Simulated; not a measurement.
In: one input, then a changed one

The cell was built from the fcc type and relaxed in the same program; it needn't be a known or the stable phase. The listed cell was then made from it by scaling, straining or moving an atom.

First run: DFT, PBE, all-electron PAW with datasets made for the crystal, scalar-relativistic.

Command: `dft run input.yaml --threads 1 --pin off --max-ram 2048MiB --backend cpu --events-out ev --progress --plain --runs-dir out` The run took 8.1 s on 1 thread of Arm Neoverse V1 (shared host).

```yaml
crystal:
  lattice:
    - [0.0, 2.4348932417, 2.4348932417]
    - [2.4348932417, 0.0, 2.4348932417]
    - [2.4348932417, 2.4348932417, 0.0]
  atoms:
    - { symbol: In, position: [0.0, 0.0, 0.0] }
kpoints:
  mp_grid: { grid: [15, 15, 15] }
scf:
  occupations: { method: fermi_dirac, width: 0.05 }
hamiltonian:
  xc: pbe
  pseudopotentials: { kind: all_electron, datasets: crystal }
output:
  forces: true
  stress: true
  eigenvalues: true
  efg: { contact_densities: true }
```

Result: converged; pressure -1.48 GPa; 7 SCF iterations.

Spin–orbit coupling is left out, though it moves levels of the heavy atoms by tenths of an eV or more.

The input is then changed:

```diff
@@ -7,5 +7,5 @@
     - { symbol: In, position: [0.0, 0.0, 0.0] }
 kpoints:
-  mp_grid: { grid: [15, 15, 15] }
+  mp_grid: { grid: [12, 12, 12] }
 scf:
   occupations: { method: fermi_dirac, width: 0.05 }
```

**Question.** Predict the outcome of the changed run.

**Answer.** It converged; energy at zero smearing +0.6 meV/atom from the first run; pressure -1.57 GPa; 7 SCF iterations.

The results part of its log:

```
SCF 1 converged in 7 iterations: F = -160045.965804 eV  dr2 = 4.50e-11
  Residual-converged pass: ⟨swp⟩=1.8  Hψ=874  notcnv=0  max |occ|·‖R‖ = 3.7e-6 eV (tolerance 3.7e-6 eV)  dr2=4.52e-11  dr2_onsite=9.94e-11  max |Δocc| = 1.0e-9
  greatest PAW one-centre occupation: 0.981 electrons in one spin orbital (limit 2), on the In atom at site 0 (counted from 0), in its partial waves of l = 2
SCF converged after 7 iterations
Free energy (F): -160045.965804 eV
Harris-Foulkes:  -160045.965804 eV  (|F-HF|=2.91e-11)
Internal energy: -160045.961487 eV  (E = F + TS)
E sigma→0 (E₀):  -160045.963645 eV
Entropy (-TS):   -0.004317 eV (-4.317 meV/atom)
Past the cutoff: the bands carry plane waves up to 1.75 times it, of which those up to 1.5 times it add -0.000544 eV an atom, each by itself; the spheres take 0.000844 eV an atom off the energy for waves past 1.75 times it
By the cutoff:   a pressure is off by up to 0.010 GPa (1.2 times the spheres' own share and the shells' term, over an atom's volume, and 0.004 GPa: a bound that held against runs at twice the plane waves)
Past the cutoffs: a stress includes 0.0028 GPa for waves and charges beyond them, in addition to the slope of what the spheres take
In the spheres:  the bands' charges fall short by 5.2e-6 e at most (sound up to 1e-3)
Fermi energy:    11.886225 eV
--- Per-component energies (eV) ---
  The terms above E_closure are by the made datasets' own strengths, without shells solved beside the bands.
--- Forces (eV/Å), atoms counted from 1 ---
  atom   1  In     0.00000000     0.00000000     0.00000000
  max |Σ_I F_I| component: 3.29e-32 eV/Å
--- Stress (GPa, compression-positive) ---
       -1.569347       0.000000      -0.000000
       -0.000000      -1.569347       0.000000
       -0.000000       0.000000      -1.569347
  P = ⅓ Tr σ = -1.5693 GPa (-15.693 kbar)
--- PAW observables at the nuclei: V_zz in 10²¹ V/m², potentials from the cell's mean, atoms counted from 1 ---
  atom   1  In V_zz =    +0.000000   η = 0.0000   by run symmetry: forbidden
            electrostatic potential = -7938.730723 V   contact ρ = 1133025.726386 e/Å³
--- Band table (eV; the first three rows and the last of 72) ---
  k-point 0: bands = ["-2.6372", "-2.6372", "-2.6372", "-2.5071", "-2.5071", "3.0195", "21.6120", "21.6120", "21.6120"]
  k-point 1: bands = ["-2.6382", "-2.6282", "-2.6282", "-2.5079", "-2.5079", "3.1600", "20.0218", "21.3740", "21.3740"]
  k-point 2: bands = ["-2.6422", "-2.6103", "-2.6103", "-2.5030", "-2.5030", "3.5846", "17.3839", "20.8802", "20.8802"]
  k-point 71: bands = ["-2.6393", "-2.5900", "-2.5900", "-2.4680", "-2.3563", "10.0613", "11.9214", "11.9214", "13.3577"]
```
